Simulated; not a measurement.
Structure: an ordered 4-atom cell of ZnCdTe2 on the zincblende lattice (R3m), at its r2SCAN minimum. It is trigonal, R3m (No. 160); a = 4.471 Å, c = 22.070 Å in the conventional setting, 31.84 Å³ an atom. Around Zn lie 4 Te at 2.64–2.70 Å; around Cd lie 4 Te at 2.80–2.83 Å; around Te lie 3 Zn at 2.70 Å and 1 Cd at 2.83 Å; around Te lie 1 Zn at 2.64 Å and 3 Cd at 2.80 Å.

```
Zn Cd Te
1.0
     2.23565    1.29075    7.35675
    -2.23565    1.29075    7.35675
     0.00000   -2.58151    7.35675
Zn Cd Te
1 1 2
Direct
  0.00048 0.00048 0.00048
  0.49844 0.49844 0.49844
  0.37043 0.37043 0.37043
  0.88065 0.88065 0.88065
```

The questions ask for values computed with a plane-wave code on this geometry. (Calculated; non-magnetic; the phase may be known or hypothetical.)

**Question.** What gap does r2SCAN give, and where are the band edges?

**Answer.** The r2SCAN gap is direct at Γ: 1.22 eV.

**Question.** Estimate the gap with PBE+SOC on 6×6×6.

**Answer.** The PBE+SOC gap is direct at Γ: 0.44 eV. Spin-orbit coupling itself accounts for -0.27 eV. The gap differs by -0.78 eV from r2SCAN's.

**Question.** What does HSE06 give for the gap (4×4×4 mesh)?

**Answer.** HSE06 gives a direct gap of 1.64 eV at Γ. The gap differs by +0.42 eV from r2SCAN's.

**Question.** Order these levels by the gap that they give, smallest first.
A. PBE
B. HSE06
C. PBE0
D. r2SCAN

**Answer.** A (0.71 eV), D (1.22 eV), B (1.64 eV), C (2.26 eV).

Only the levels marked +SOC include spin-orbit coupling.

Cost: 7 timed runs behind this (inputs of 4 atoms) needed 22 s to 7 min of wall time each (median 80 s), on 2 threads (processor not recorded). Among them: PBE band structure, 22 s; r2SCAN single point, 27 s; PBE relaxation, 62 s; r2SCAN relaxation, 2 min; PBE0 single point, 5.1 min; HSE06 single point, 7 min. Each time covers all that its run computed. The program was a development build.
